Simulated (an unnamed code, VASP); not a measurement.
Two plane-wave programs on RbH2

```
Rb H
1.0
     1.73893    1.00397    5.25200
    -1.73893    1.00397    5.25200
     0.00000   -2.00794    5.25200
Rb H
1 2
Direct
  0.00000 0.00000 0.00000
  0.75000 0.75000 0.75000
  0.25000 0.25000 0.25000
```

Alike in both runs: task relaxation of cell and atoms; functional PBE; k mesh 6 × 6 × 6; occupations gaussian, width 0.1 eV; no spin polarisation.

|  | VASP | unnamed code |
| --- | --- | --- |
| version | VASP 6.6.1 | unnamed code |
| potentials or method | VASP PAW PBE potentials, release 64 (Rb_sv, H) | scalar-relativistic, plane waves, PAW |
| plane-wave cutoff (eV) | 600 | 420 |
| valence electrons in the cell | 11 | 11 |

```tsv
	VASP	unnamed code	unnamed code less VASP
gap on the k mesh at the Fermi level, each at its own relaxed structure (eV)	none	none	-
relaxed volume (Å³/atom)	21.21	20.71	-0.502
relaxed cell length with the largest relative difference (Å)	5.044	5.051	+0.0073
energy change over the relaxation (meV/atom)	-366	-365	+1.2
```

A gap of «none» marks a metal or a gap that the smearing closes.

Caveats: the volume moved by over 15 % (VASP).

Cost of the runs:

- unnamed code: 23 s of wall time on 1 thread of an Intel Xeon Platinum 8259CL (Skylake/Cascade Lake), started by `dft run input.yaml --threads 1 --pin off --max-ram 2560MiB --backend cpu --events-out ev --progress --plain --runs-dir out`.

Each time is that of a single run on a shared host, so it is rough. The unnamed code's time covers its whole relaxation, of 11 steps. The unnamed code was a development build.
